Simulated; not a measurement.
# ThSb2 (UAs2-type structure)

The computed numbers are results of PBE, scalar-relativistic (no spin polarisation) in a plane-wave PAW code at 420 eV, Γ-centred 5×5×3 mesh, 0.05 eV Gaussian smearing. The datasets are the program's generated set soft_2.

```yaml
crystal:
  lattice:
    - [4.42316, 0.00000, 0.00000]
    - [0.00000, 4.42316, 0.00000]
    - [0.00000, 0.00000, 9.14975]
  atoms:
    - { symbol: Th, position: [0.50000, 0.00000, 0.27697] }
    - { symbol: Th, position: [0.00000, 0.50000, 0.72303] }
    - { symbol: Sb, position: [0.50000, 0.00000, 0.63553] }
    - { symbol: Sb, position: [0.00000, 0.50000, 0.36447] }
    - { symbol: Sb, position: [0.00000, 0.00000, 0.00000] }
    - { symbol: Sb, position: [0.50000, 0.50000, 0.00000] }
```

The compound is reported in the structure type of the start.

The cell above (space group P4/nmm at a tolerance of 0.05 Å) comes from a relaxation within its symmetry on a finer mesh. All atoms were then moved at random (spread 0.10 Å) and the cell was relaxed without symmetry at fixed volume.

Task: What does it relax into?

Result: Nothing lower is found: the energy ends 0.7 meV/atom under the undisturbed cell, though at a tolerance of 0.05 Å the end reads as P2_1/m, so the landscape is flat or the relaxation stopped short. The test covers only distortions that fit this cell.

(step (a selection, trial steps included), E − E(end) (meV/atom)): (1, 87.8), (2, 4.0), (3, 0.2), (4, 0.0), (5, 0.0)

Scalar-relativistic only: spin–orbit splittings of the heavy atoms' levels are missing. The k-mesh is coarse, so small energy differences aren't converged.

Wall times with 6 atoms in the input, where recorded: PBE single point, 4.6 s; PBE fixed-volume relaxation, 95 s. They ran on 4 threads of Arm Neoverse N1. Launch command: `dft run input.yaml --threads 4 --pin off --max-ram 6144MiB --backend cpu --events-out ev --progress --plain --runs-dir out`. The times give a sense of scale, and aren't a controlled comparison. The hosts were shared, so the times are rough. The program was a development build.
